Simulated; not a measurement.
Simulated. Plane-wave DFT: natural occupations of the f shells on orthogonalised atomic orbitals at the end of the run, rising, by spin; atoms or cell relaxed as the task says.

```
cell
1.0
    -3.5955    3.5955    3.1479
     3.5955   -3.5955    3.1479
     3.5955    3.5955   -3.1479
V Gd O
2 2 8
Direct
  0.5000 0.5000 0.0000
  0.2500 0.7500 0.5000
  0.7500 0.2500 0.5000
  0.0000 0.0000 0.0000
  0.1438 0.3266 0.8172
  0.6062 0.9234 0.6828
  0.2406 0.9234 0.3172
  0.5094 0.3266 0.1828
  0.6734 0.8562 0.1828
  0.0766 0.7594 0.6828
  0.0766 0.3938 0.3172
  0.6734 0.4906 0.8172
```

Starting moments (μB): Gd number 1 7.49, Gd number 2 7.49; others 0.

| quantity | value |
| --- | --- |
| cell charge | 0 e |
| spin | collinear |
| scf start | atoms |
| lower state search | off |
| functional | PBEsol |
| wave cutoff | 420 eV |
| k mesh | 6, 6, 6 |
| k shift | 0, 0, 0 mesh steps |
| gaussian smearing | 0.02 eV |
| task | relax cell and atoms |

**Question.** How are the f shells occupied at the end?

**Answer.** 

```
shell atom  shell element  shell spin  shell occupation 1 (e)  shell occupation 2 (e)  shell occupation 3 (e)  shell occupation 4 (e)  shell occupation 5 (e)  shell occupation 6 (e)  shell occupation 7 (e)
         3             Gd          up                       1                       1                       1                       1                       1                       1                       1
         3             Gd        down                    0.01                    0.01                    0.02                    0.02                    0.02                    0.03                    0.03
         4             Gd          up                       1                       1                       1                       1                       1                       1                       1
         4             Gd        down                    0.01                    0.01                    0.02                    0.02                    0.02                    0.03                    0.03
```

Caveats: Gd without a U keeps its half-filled shell, but its 4f levels lie too near the Fermi level; occupations loosely converged; open f or d shells may hold a state above the lowest.

Timing: the PBEsol cell relaxation behind this (12 atoms in its input) took 41 s (wall time) on 8 threads of Arm Neoverse V2, with a peak memory of 1.2 GiB. Command: `dft run input.yaml --threads 8 --pin off --max-ram 14336MiB --backend cpu --events-out ev --progress --plain --runs-dir out`. The host was shared with other jobs. The program was a development build.
